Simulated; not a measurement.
KAs: reading a single point

```
K As
1.0
     0.00000    3.13370    3.13370
     3.13370    0.00000    3.13370
     3.13370    3.13370    0.00000
K As
1 1
Direct
  0.50000 0.50000 0.50000
  0.00000 0.00000 0.00000
```

Single point with PBE, no spin polarisation. Cutoff 420 eV, PAW datasets, 9×9×9 Γ-centred k mesh, fermi-dirac filling (width 0.1 eV).

(1) Is it stable against the elements?

(2) What happens at the Fermi level?

(3) Is the cell too large or too small?

(4) Describe some of the short contacts.

Origin: a known structure type with other elements, at an estimated volume, so it need not be a known compound. Caveats: many states at the Fermi level without spin polarisation, so a magnetic state may lie lower; the Fermi level lies in a narrow band between gaps, which spin or distortion may split.

Results:

(1) 0.62 eV an atom against the elements' usual phases (free molecules for gases, crystals otherwise, with no correction for O₂ or N₂), so at this geometry it isn't bound against them. Relaxing would lower it.

(2) It is a metal, with about 5.2 states/eV a cell as the mean within 0.25 eV of the Fermi level, mostly As p (96 %).

(3) The pressure is 5.0 GPa (compression positive), so with the atoms held at these fractions the cell would first expand.

(4) K–As at 3.13 Å: least valence density 0.11 e/Å³ and ELF 0.09 there. Both are smooth PAW fields, read partly inside the augmentation spheres.

Run time: the run behind this (2 atoms in its input) took 10 s of wall time on one thread (processor not recorded). The program was a development build.
